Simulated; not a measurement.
All numbers below come from an electronic-structure code, DFT PBE, scalar-relativistic, plane waves, PAW. All cells share a 420 eV cutoff and Γ-centred k meshes spaced at most about 0.3 Å⁻¹ (about 0.25 or finer for metals, 2π included). No spin polarisation.

These are static total energies at zero pressure.

Question: Order these relaxed structures of HfB5C2 by energy, lowest first, with the energy over the lowest of them.
1.

```cif
data_structure
_symmetry_space_group_name_H-M 'Cm'
_symmetry_Int_Tables_number 8
_cell_length_a 5.1657
_cell_length_b 3.2511
_cell_length_c 7.8273
_cell_angle_alpha 90.000
_cell_angle_beta 101.844
_cell_angle_gamma 90.000
_cell_volume 128.65
loop_
_atom_site_label
_atom_site_type_symbol
_atom_site_symmetry_multiplicity
_atom_site_Wyckoff_symbol
_atom_site_fract_x
_atom_site_fract_y
_atom_site_fract_z
_atom_site_occupancy
Hf1 Hf 2 a 0.03398 0.50000 0.93857 1
B1 B 2 a 0.42781 0.50000 0.12314 1
B2 B 2 a 0.59559 0.50000 0.69236 1
B3 B 4 b 0.13267 0.24885 0.48855 1
B4 B 2 a 0.77440 0.50000 0.17792 1
C1 C 2 a 0.85231 0.50000 0.39389 1
C2 C 2 a 0.26615 0.50000 0.67858 1
```

2.

```cif
data_structure
_symmetry_space_group_name_H-M 'Immm'
_symmetry_Int_Tables_number 71
_cell_length_a 3.0549
_cell_length_b 6.4598
_cell_length_c 7.7676
_cell_angle_alpha 90.000
_cell_angle_beta 90.000
_cell_angle_gamma 90.000
_cell_volume 153.28
loop_
_atom_site_label
_atom_site_type_symbol
_atom_site_symmetry_multiplicity
_atom_site_Wyckoff_symbol
_atom_site_fract_x
_atom_site_fract_y
_atom_site_fract_z
_atom_site_occupancy
Hf1 Hf 2 a 0.00000 0.00000 0.00000 1
B1 B 2 c 0.50000 0.50000 0.00000 1
B2 B 8 l 0.50000 0.25270 0.80229 1
C1 C 4 h 0.50000 0.27784 0.00000 1
```

3.

```cif
data_structure
_symmetry_space_group_name_H-M 'C2'
_symmetry_Int_Tables_number 5
_cell_length_a 5.5707
_cell_length_b 5.3998
_cell_length_c 5.3442
_cell_angle_alpha 90.000
_cell_angle_beta 111.842
_cell_angle_gamma 90.000
_cell_volume 149.22
loop_
_atom_site_label
_atom_site_type_symbol
_atom_site_symmetry_multiplicity
_atom_site_Wyckoff_symbol
_atom_site_fract_x
_atom_site_fract_y
_atom_site_fract_z
_atom_site_occupancy
Hf1 Hf 2 a 0.00000 0.91015 0.00000 1
B1 B 2 b 0.00000 0.19362 0.50000 1
B2 B 2 a 0.00000 0.38408 0.00000 1
B3 B 2 b 0.00000 0.86227 0.50000 1
B4 B 4 c 0.19940 0.47714 0.30820 1
C1 C 4 c 0.78362 0.75830 0.57976 1
```

Answer: 1 (0 meV/atom), 2 (33 meV/atom), 3 (140 meV/atom). Forms: cell 1 Cm; cell 2 Immm; cell 3 C2. Counting B or Hf atoms around C (for each partner element, those within 1.25 times its shortest distance or 1.15 times the sum of covalent radii, where it is the nearest in units of that sum or under 1.3; a slash parts the counts of unlike sites): cell 1 has C 5/8; cell 2 has C 5; cell 3 has C 5. Cell 1 holds B–B nets (shortest 1.62 Å); cell 2 holds B–B chains (shortest 1.73 Å); cell 3 holds B–B chains (shortest 1.68 Å). All come from invented guesses. Even the lowest of the cells shown lies +0.18 eV/atom against the elements.

Spin–orbit coupling, which can matter for Hf, is left out. Cells relaxed within their symmetry can be saddle points. Some structure types and database cells were kept out of the candidates from the start, so a known form may be missing.
